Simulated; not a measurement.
Input

```yaml
crystal:
  lattice:
    - [3.689594251, 0.0, 0.0]
    - [-1.8447971255, 3.195282351, 0.0]
    - [0.0, 0.0, 11.8220961515]
  atoms:
    - { symbol: Nd, position: [0.0, 1.0, 1.0], spin: 3.73 }
    - { symbol: Nd, position: [0.0, 0.0, 0.5], spin: 3.73 }
    - { symbol: Nd, position: [0.3333333333, 0.6666666667, 0.75], spin: 3.692 }
    - { symbol: Nd, position: [0.6666666667, 0.3333333333, 0.25], spin: 3.692 }
hamiltonian:
  xc: pbe
  pseudopotentials:
    kind: paw
    paw:
      Nd: "pseudopotentials/Nd.paw"
basis:
  ecutwfc: 420
  fft_grid_basis: typed
kpoints:
  mp_grid: { grid: [5, 5, 2], shift: [0, 0, 0] }
magnetization:
  spin_polarized: true
scf:
  occupations: { method: fermi_dirac, width: 0.1 }
```

and its output:

```
band count auto-derived: 59 (N_el = 56.0; filled up to band 28; 43 by the electrons, moments and atoms)
Engine: dft, x86_64-unknown-linux-gnu
Pseudopotentials: kind: paw
Pseudopotential: Nd, paw, valence charge 14, recommended cutoff 420 eV (normal) 
Functional definition: PBE
  parameter kappa = 0.804
  parameter beta = 0.06672455060314922
  exchange = pbe_x(kappa = kappa, mu = beta*pi^2/3)
  correlation = pbe_c(beta = beta)
Crystal: 4 atoms, lattice volume = 139.374 Å³
Basis set: ecut = 420 eV, 2751 PW (Γ)
Bands: 59, of which v1, the nominal top of the filled ones, is band 28 counted from 1 (27 counted from 0)
Symmetry: 24 space group operations
Space group: P63/mmc (ITA 194), of the structure as read, at distance tolerance 5.2e-5 Å
Magnetic group: BNS 194.263 (UNI 1493), of the structure as read, at distance tolerance 5.2e-5 Å
k-points: 10 of 50
Non-local potential: Nd, projectors of the file, l = 0: 3, l = 1: 2, l = 2: 2, l = 3: 3
PAW form: soft (Blöchl's): semilocal exchange-correlation on the pseudo side does not see the compensation charge
PAW one-centre angular grid: Nd, 590 points (default); XC on 64 Gauss nodes
Initial density: superposition of atomic densities (chi_scale 0.1, normalization cell)
Starting moments: Σ|m| = 14.844 μB on 4 of 4 sites
Initial wavefunctions: pseudopotential atomic-orbital guess
Functional: x = pbe(κ = 0.804, μ = 0.2195149727645171), c = pbe(β = 0.06672455060314922)
iter 1 solved again at ethr=1.70e-4 eV; its pass at ethr=3.10e-3 eV (dr2=9.53e-2 eV) is discarded
SCF iter   1: F=—  HF=-29319.723166 eV  |F-HF|=—  |Δ(HF+E_count)|=         —  Δρ=5.18e-2 (↑5.18e-2 ↓5.13e-2)  dr2=9.63e-2  dr2_m=3.37e0  M=15.050 μB ∫|m|=15.050 μB  β_m=0.30  ethr=1.70e-4  ⟨swp⟩=1.0  Hψ=5489  notcnv=0
Mixer restart at iter 1: flushing history
spin=Collinear: Kerker preconditioning applied to the charge; magnetization (m = ρ↑ − ρ↓) channel mixes plain (no charge-response kernel on spin).
SCF iter   2: F=—  HF=-29321.026430 eV  |F-HF|=—  |Δ(HF+E_count)|=         —  Δρ=3.90e-2 (↑3.90e-2 ↓3.62e-2)  dr2=2.78e-2  dr2_m=1.79e0  M=15.226 μB ∫|m|=15.226 μB  β_m=0.30  ethr=1.70e-4  ⟨swp⟩=1.8  Hψ=1281  notcnv=0
Mixer restart at iter 2: flushing history
SCF iter   3: F=—  HF=-29321.876393 eV  |F-HF|=—  |Δ(HF+E_count)|=         —  Δρ=2.98e-2 (↑2.98e-2 ↓2.56e-2)  dr2=1.98e-2  dr2_m=9.66e-1  M=15.382 μB ∫|m|=15.382 μB  β_m=0.30  ethr=4.97e-5  ⟨swp⟩=2.2  Hψ=2030  notcnv=0
Mixer restart at iter 3: flushing history
SCF iter   4: F=—  HF=-29322.374089 eV  |F-HF|=—  |Δ(HF+E_count)|=         —  Δρ=2.35e-2 (↑2.35e-2 ↓1.80e-2)  dr2=2.65e-2  dr2_m=5.32e-1  M=15.526 μB ∫|m|=15.526 μB  β_m=0.30  ethr=3.53e-5  ⟨swp⟩=2.0  Hψ=2206  notcnv=0
Mixer restart at iter 4: flushing history
SCF iter   5: F=—  HF=-29322.702016 eV  |F-HF|=—  |Δ(HF+E_count)|=         —  Δρ=1.90e-2 (↑1.90e-2 ↓1.26e-2)  dr2=3.42e-2  dr2_m=3.03e-1  M=15.655 μB ∫|m|=15.655 μB  β_m=0.30  ethr=3.53e-5  ⟨swp⟩=2.0  Hψ=2242  notcnv=0
Mixer restart at iter 5: flushing history
SCF iter   6: F=—  HF=-29322.944706 eV  |F-HF|=—  |Δ(HF+E_count)|=         —  Δρ=1.60e-2 (↑1.60e-2 ↓8.86e-3)  dr2=4.00e-2  dr2_m=1.81e-1  M=15.769 μB ∫|m|=15.769 μB  β_m=0.30  ethr=3.53e-5  ⟨swp⟩=2.5  Hψ=2048  notcnv=0
Mixer restart at iter 6: flushing history
SCF iter   7: F=—  HF=-29324.113671 eV  |F-HF|=—  |Δ(HF+E_count)|=         —  Δρ=2.08e-2 (↑2.08e-2 ↓6.14e-3)  dr2=9.88e-2  dr2_m=1.92e-1  M=15.850 μB ∫|m|=15.850 μB  β_m=1.00  ethr=3.53e-5  ⟨swp⟩=2.5  Hψ=2085  notcnv=0
SCF iter   8: F=—  HF=-29323.625787 eV  |F-HF|=—  |Δ(HF+E_count)|=   4.88e-1  Δρ=3.28e-3 (↑3.28e-3 ↓1.17e-3)  dr2=1.36e-2  dr2_m=3.34e-3  M=16.052 μB ∫|m|=16.052 μB  β_m=0.30  ethr=8.93e-5  ⟨swp⟩=2.8  Hψ=2601  notcnv=0
SCF iter   9: F=—  HF=-29323.637256 eV  |F-HF|=—  |Δ(HF+E_count)|=   1.15e-2  Δρ=3.05e-3 (↑3.05e-3 ↓1.04e-3)  dr2=1.32e-2  dr2_m=2.87e-3  M=16.097 μB ∫|m|=16.097 μB  β_m=0.45  ethr=2.43e-5  ⟨swp⟩=1.0  Hψ=1270  notcnv=0
SCF iter  10: F=—  HF=-29323.671626 eV  |F-HF|=—  |Δ(HF+E_count)|=   3.44e-2  Δρ=1.47e-3 (↑1.47e-3 ↓7.00e-4)  dr2=4.11e-3  dr2_m=7.08e-4  M=16.243 μB ∫|m|=16.243 μB  β_m=0.70  ethr=2.35e-5  ⟨swp⟩=2.1  Hψ=2288  notcnv=0
SCF iter  11: F=—  HF=-29323.686448 eV  |F-HF|=—  |Δ(HF+E_count)|=   1.48e-2  Δρ=4.42e-4 (↑4.42e-4 ↓3.12e-4)  dr2=2.84e-4  dr2_m=1.12e-4  M=16.443 μB ∫|m|=16.443 μB  β_m=0.85  ethr=7.34e-6  ⟨swp⟩=2.6  Hψ=2499  notcnv=0  defer=1
SCF iter  12: F=—  HF=-29323.687380 eV  |F-HF|=—  |Δ(HF+E_count)|=   9.32e-4  Δρ=1.40e-4 (↑1.40e-4 ↓1.18e-4)  dr2=1.75e-5  dr2_m=1.64e-5  M=16.517 μB ∫|m|=16.517 μB  β_m=0.92  ethr=5.07e-7  ⟨swp⟩=2.6  Hψ=2085  notcnv=0  defer=1
SCF iter  13: F=—  HF=-29323.687519 eV  |F-HF|=—  |Δ(HF+E_count)|=   1.39e-4  Δρ=8.49e-5 (↑8.49e-5 ↓7.62e-5)  dr2=5.58e-6  dr2_m=6.70e-6  M=16.532 μB ∫|m|=16.532 μB  β_m=0.96  ethr=3.12e-8  ⟨swp⟩=2.5  Hψ=1928  notcnv=0  defer=1
SCF iter  14: F=—  HF=-29326.161617 eV  |F-HF|=—  |Δ(HF+E_count)|=         —  Δρ=2.93e-2 (↑2.93e-2 ↓4.79e-4)  dr2=1.50e-1  dr2_m=2.76e-1  M=16.417 μB ∫|m|=16.417 μB  β_m=1.00  ethr=9.97e-9  ⟨swp⟩=3.0  Hψ=2079  notcnv=0  defer=1
Mixer restart at iter 14: flushing history
SCF iter  15: F=—  HF=-29323.691734 eV  |F-HF|=—  |Δ(HF+E_count)|=    2.47e0  Δρ=2.31e-3 (↑2.31e-3 ↓6.70e-4)  dr2=4.39e-3  dr2_m=1.38e-3  M=16.368 μB ∫|m|=16.368 μB  β_m=0.96  ethr=8.93e-5  ⟨swp⟩=2.9  Hψ=2688  notcnv=0  defer=2
SCF iter  16: F=—  HF=-29323.694531 eV  |F-HF|=—  |Δ(HF+E_count)|=   2.80e-3  Δρ=1.13e-3 (↑1.13e-3 ↓3.25e-4)  dr2=1.77e-3  dr2_m=4.43e-4  M=16.317 μB ∫|m|=16.317 μB  β_m=0.80  ethr=7.84e-6  ⟨swp⟩=2.1  Hψ=2379  notcnv=0  defer=2
SCF iter  17: F=—  HF=-29323.694077 eV  |F-HF|=—  |Δ(HF+E_count)|=   4.54e-4  Δρ=4.26e-4 (↑4.26e-4 ↓2.10e-4)  dr2=1.03e-4  dr2_m=6.96e-5  M=16.312 μB ∫|m|=16.312 μB  β_m=0.90  ethr=3.16e-6  ⟨swp⟩=2.0  Hψ=2281  notcnv=0  defer=5
SCF iter  18: F=—  HF=-29323.694706 eV  |F-HF|=—  |Δ(HF+E_count)|=   6.30e-4  Δρ=2.32e-4 (↑2.32e-4 ↓9.22e-5)  dr2=2.83e-5  dr2_m=2.29e-5  M=16.283 μB ∫|m|=16.283 μB  β_m=0.95  ethr=1.84e-7  ⟨swp⟩=2.1  Hψ=1812  notcnv=0  defer=4
SCF iter  19: F=—  HF=-29323.694987 eV  |F-HF|=—  |Δ(HF+E_count)|=   2.80e-4  Δρ=1.84e-4 (↑1.84e-4 ↓5.72e-5)  dr2=1.62e-5  dr2_m=1.27e-5  M=16.268 μB ∫|m|=16.268 μB  β_m=0.70  ethr=5.05e-8  ⟨swp⟩=2.1  Hψ=1903  notcnv=0  defer=5
SCF iter  20: F=—  HF=-29323.695251 eV  |F-HF|=—  |Δ(HF+E_count)|=   2.65e-4  Δρ=1.36e-4 (↑1.36e-4 ↓1.66e-5)  dr2=6.49e-6  dr2_m=5.69e-6  M=16.249 μB ∫|m|=16.249 μB  β_m=0.39  ethr=2.89e-8  ⟨swp⟩=2.9  Hψ=1969  notcnv=0  defer=5
SCF iter  21: F=—  HF=-29327.626766 eV  |F-HF|=—  |Δ(HF+E_count)|=         —  Δρ=3.77e-2 (↑3.77e-2 ↓2.89e-4)  dr2=2.56e-1  dr2_m=4.55e-1  M=16.303 μB ∫|m|=16.303 μB  β_m=1.00  ethr=1.16e-8  ⟨swp⟩=2.2  Hψ=1893  notcnv=0  defer=5
Mixer restart at iter 21: flushing history
Error: SIGTERM received: cancelled by the caller after 21 completed SCF iterations
```

The run was cut off at its time limit.

With an open f shell the SCF can settle in more than one state.

Run time: the run behind this (4 atoms in its input) was stopped at its time limit after 20 min of wall time on 4 threads (processor not recorded). The program was a development build.
